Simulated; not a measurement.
An input:

```yaml
crystal:
  lattice:
    - [3.7546000832, 0.0, 0.0]
    - [0.0, 3.7546000832, 0.0]
    - [0.0, 0.0, 3.7546000832]
  atoms:
    - { symbol: C, position: [0.0, 0.0, 0.0] }
    - { symbol: C, position: [0.5, 0.5, 0.5] }
    - { symbol: C, position: [0.25, 0.0, 0.5] }
    - { symbol: C, position: [0.75, 0.0, 0.5] }
    - { symbol: C, position: [0.5, 0.25, 0.0] }
    - { symbol: C, position: [0.5, 0.75, 0.0] }
    - { symbol: C, position: [0.0, 0.5, 0.25] }
    - { symbol: C, position: [0.0, 0.5, 0.75] }
hamiltonian:
  xc: r2scan
  pseudopotentials:
    kind: paw
    paw:
      C: "pseudopotentials/C.paw"
basis:
  ecutwfc: 500
  fft_grid_basis: typed
kpoints:
  mp_grid: { grid: [7, 7, 7], shift: [0, 0, 0] }
magnetization:
  spin_polarized: false
scf:
  occupations: { method: fermi_dirac, width: 0.1 }
relax:
  max_steps: 60
  f_tol: 0.01
  cell: {}
```

and its output:

```
Engine: dft, x86_64-unknown-linux-gnu
Pseudopotentials: kind: paw
Pseudopotential: C, paw, valence charge 4, recommended cutoff 500 eV (meta_gga) 
Functional definition: r2SCAN
  parameter k0 = 0.174
  parameter k1 = 0.065
  parameter a1 = 4.9479
  exchange = r2scan_x(k0 = k0, k1 = k1, a1 = a1)
  correlation = r2scan_c
Crystal: 8 atoms, lattice volume = 52.929 Å³
Basis set: ecut = 500 eV, 1357 PW (Γ), exchange–correlation on 120×120×120 points (64 copies of the dense FFT grid, shifted against one another)
Bands: 24, of which v1, the nominal top of the filled ones, is band 16 counted from 1 (15 counted from 0)
Symmetry: 48 space group operations
Space group: Pm-3n (ITA 223), of the structure as read, at distance tolerance 3.8e-5 Å
k-points: 20 of 343
Non-local potential: C, projectors of the file, l = 0: 2, l = 1: 2, l = 2: 1
PAW form: soft (Blöchl's): semilocal exchange-correlation on the pseudo side does not see the compensation charge
PAW frozen core: C, regenerated for the run's functional (the file was generated under x = pbe(κ = 0.804, μ = 0.2195149727645171), c = pbe(β = 0.06672455060314922))
PAW one-centre angular grid: C, 302 points (default); XC on 239 of its mesh's 2573 points in the sphere
Initial density: superposition of atomic densities (neutral atoms: chi_scale 0, normalization atom), corrected by the library's trained network
Initial wavefunctions: pseudopotential atomic-orbital guess
Functional: x = r2scan, c = r2scan; τ floored in thin density (d = 2e-4 eV/Å³)
SCF iter   1: F=—  HF=-1974.324070 eV  |F-HF|=—  |Δ(HF+E_count)|=         —  Δρ=1.13e-2  dr2=3.82e-2  dr2_τ=5.13e-2  ethr=1.77e-3  ⟨swp⟩=4.0  Hψ=2021  notcnv=0
SCF iter   2: F=—  HF=-1974.469726 eV  |F-HF|=—  |Δ(HF+E_count)|=   1.46e-1  Δρ=5.39e-3  dr2=4.96e-3  dr2_τ=5.37e-4  ethr=1.19e-4  ⟨swp⟩=2.0  Hψ=1118  notcnv=0  defer=2
SCF iter   3: F=—  HF=-1974.470296 eV  |F-HF|=—  |Δ(HF+E_count)|=   5.69e-4  Δρ=1.47e-3  dr2=3.27e-4  dr2_τ=4.33e-5  ethr=1.55e-5  ⟨swp⟩=3.0  Hψ=856  notcnv=0  defer=2
SCF iter   4: F=—  HF=-1974.470335 eV  |F-HF|=—  |Δ(HF+E_count)|=   3.92e-5  Δρ=8.61e-5  dr2=2.30e-6  dr2_τ=4.44e-7  ethr=1.02e-6  ⟨swp⟩=2.6  Hψ=801  notcnv=0  defer=2
SCF iter   5: F=—  HF=-1974.470347 eV  |F-HF|=—  |Δ(HF+E_count)|=   1.22e-5  Δρ=3.66e-5  dr2=3.87e-7  dr2_τ=4.34e-8  ethr=7.18e-9  ⟨swp⟩=2.0  Hψ=808  notcnv=0  defer=2
SCF iter   6: F=-1974.470348 eV  HF=-1974.470348 eV  |F-HF|=2.81e-8  |Δ(HF+E_count)|=   5.82e-7  Δρ=8.87e-6  dr2=2.88e-8  dr2_τ=8.01e-10  ethr=3.13e-10  ⟨swp⟩=4.2  Hψ=1536  notcnv=0
SCF 1 converged in 6 iterations: F = -1974.470348 eV  dr2 = 2.88e-8
...
SCF iter   1: F=—  HF=-1974.846758 eV  |F-HF|=—  |Δ(HF+E_count)|=         —  Δρ=1.31e-6  dr2=6.98e-10  dr2_τ=1.67e-11  ethr=5.95e-9  ⟨swp⟩=3.1  Hψ=3324  notcnv=0
SCF iter   2: F=—  HF=-1974.846758 eV  |F-HF|=—  |Δ(HF+E_count)|=   3.12e-9  Δρ=8.68e-7  dr2=2.92e-10  dr2_τ=9.78e-12  ethr=2.18e-12  ⟨swp⟩=2.6  Hψ=840  notcnv=0
SCF iter   3: F=-1974.846758 eV  HF=-1974.846758 eV  |F-HF|=4.55e-13  |Δ(HF+E_count)|=  3.62e-10  Δρ=1.08e-7  dr2=6.92e-12  dr2_τ=1.97e-12  ethr=1.00e-12  ⟨swp⟩=2.1  Hψ=1673  notcnv=0
SCF 7 converged in 3 iterations: F = -1974.846758 eV  dr2 = 6.92e-12
relax step   7: F+E_penalty+E_count = -1974.84675775 eV  Δ(F+E_penalty+E_count) = -1.660e-10 eV  max|allowed force component| = 1.295e-16 eV/Å  Δτ_max = 0.0000 Å  P = +0.001 GPa  Ω = 59.121 Å³  stress off target by 1.21e-3 GPa  SCF on the basis re-selected at this cell (its energy is not comparable with the rows above)  (3 SCF iters)
basis re-selected at this cell: Δ(F+E_penalty+E_count) = -1.660e-10 eV, ΔP = +0.000 GPa vs the last step (what re-selecting the basis moved, of the pressure what is left beyond the Pulay correction that the steps carried, after the strain that the cell walked since its last selection, with what the two solves' SCF thresholds leave and, on support functions, any second-order correction that the steps lacked; it is no measure of the basis error at this ecutwfc). This SCF's stress stands 1.21e-3 GPa from its target on what of the cell is left free (relax.cell.stress_tol is 5.00e-2 GPa) and its largest allowed force component is 1.30e-16 eV/Å (relax.f_tol is 1.00e-2 eV/Å): within both
SCF converged after 3 iterations
Free energy (F): -1974.846758 eV
Harris-Foulkes:  -1974.846758 eV  (|F-HF|=4.55e-13)
Internal energy: -1974.760331 eV  (E = F + TS)
E sigma→0 (E₀):  -1974.803544 eV
Entropy (-TS):   -0.086427 eV (-10.803 meV/atom)
Fermi energy:    10.292708 eV
--- Per-component energies (eV) ---
  E_band       = 84.754316
  E_kinetic    = 615.063118
  E_local      = -351.665324  (includes V_loc(G=0)·N_el)
  E_nonlocal   = 226.739587
  E_hartree    = 47.169679
  E_xc         = -358.371268
  E_vxc        = -496.734683  (∫ρ·V_xc dr)
  E_paw        = -790.065681  (= ΣΔE_a)
  E_vpaw       = -31.054599  (= ΣTr[D̂ρ^β])
  E_aug_tail   = 0.000003  (compensation charges beyond the density's cutoff)
  E_vtau       = 28.066843  (kinetic-family band-sum trace: ∫τ·v_τ [+ j·A + Jᵃ·Aᵃ] dr)
  E_ewald      = -1363.432254
  E_core_change = -0.198190  (= ΣΔE_core)
  E_smearing   = -0.086427  (= −TS)
  E_closure    = 0.000000  (closes the sum)
  Σ components = -1974.846758   (vs F -1974.846758, Δ=0.00e0)
--- Forces (eV/Å), atoms counted from 1 ---
  atom   1  C      0.00000000    -0.00000000    -0.00000000
  atom   2  C      0.00000000     0.00000000     0.00000000
  atom   3  C     -0.00000000     0.00000000     0.00000000
  atom   4  C      0.00000000    -0.00000000    -0.00000000
  atom   5  C      0.00000000    -0.00000000    -0.00000000
  atom   6  C     -0.00000000     0.00000000     0.00000000
  atom   7  C     -0.00000000     0.00000000     0.00000000
  atom   8  C      0.00000000    -0.00000000    -0.00000000
  max |Σ_I F_I| component: 4.63e-18 eV/Å
--- Stress (GPa, compression-positive) ---
        0.001205      -0.000000      -0.000000
       -0.000000       0.001205      -0.000000
       -0.000000      -0.000000       0.001205
  P = ⅓ Tr σ = 0.0012 GPa (0.012 kbar)
--- Relaxed structure (5 steps of the walk, 5 accepted, 2 SCFs on fresh bases) ---
  F+E_penalty+E_count = -1974.84675775 eV   max|allowed force component| = 1.295e-16 eV/Å   (the final SCF, on the basis selected at the relaxed cell)
  cell:  # Å, volume = 59.1211 Å³
    - [3.8956587374428935, -2.9851914138002152e-33, -5.7777898331617076e-34]
    - [-1.9580287767936897e-33, 3.8956587374428935, 2.5679065925163143e-34]
    - [-6.419766481290787e-35, 2.5679065925163143e-34, 3.8956587374428926]
  atoms:
    - { symbol: C, position: [2.1922356561667712e-34, 2.017077212772839e-34, 6.81264489082217e-36] }
    - { symbol: C, position: [0.5, 0.5, 0.5] }
    - { symbol: C, position: [0.25, -1.114067811557978e-34, 0.5] }
    - { symbol: C, position: [0.75, 1.1942165749794166e-34, 0.5] }
    - { symbol: C, position: [0.5, 0.25, -1.9903609582990258e-35] }
    - { symbol: C, position: [0.5, 0.75, -2.0972259761942768e-35] }
    - { symbol: C, position: [1.0795036573324839e-34, 0.5, 0.25] }
    - { symbol: C, position: [9.768130541987743e-36, 0.5, 0.75] }
```

Run time: the r2SCAN relaxation behind this (8 atoms in its input) needed 27 s of wall time on 2 threads (processor not recorded). The program was a development build.
